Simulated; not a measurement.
Relaxing SbRu in the zincblende type

First guess:

```
CELL_PARAMETERS angstrom
0.00000 3.13939 3.13939
3.13939 0.00000 3.13939
3.13939 3.13939 0.00000
ATOMIC_POSITIONS crystal
Ru 0.00000 0.00000 0.00000
Sb 0.25000 0.25000 0.25000
```

Computed with an electronic-structure code, DFT, PBE, PAW with the program's default frozen-core files, scalar-relativistic.

Cell and atoms relax within the symmetry of the start on a 11×11×11 k mesh with 0.08 eV Fermi–Dirac smearing.

The start is built from a prototype, known or not as a phase of this compound; the cutoff is 420 eV.

Spin polarisation is left out, and whether a magnetic state lies lower isn't shown here.

Spin–orbit coupling is left out, though it moves levels of the heavy atoms by tenths of an eV or more.

Question: What is the pressure of the first guess?

Answer: -11.27 GPa.

Question: What does it relax to?

Answer: a = 5.899 Å, b = 5.899 Å, c = 5.899 Å, α = 90.00°, β = 90.00°, γ = 90.00° (conventional cell), 25.65 Å³ per atom:
```xyz
2
Lattice="0.0000 2.9493 2.9493 2.9493 0.0000 2.9493 2.9493 2.9493 0.0000" Properties=species:S:1:pos:R:3 pbc="T T T"
Ru    0.0000    0.0000    0.0000
Sb    1.4747    1.4747    1.4747
```

Question: How much energy does the relaxation release?

Answer: 224 meV/atom.

Time and hardware: the run behind this (2 atoms in its input) took 36 s (wall time) on one thread (processor not recorded). The program was a development build.
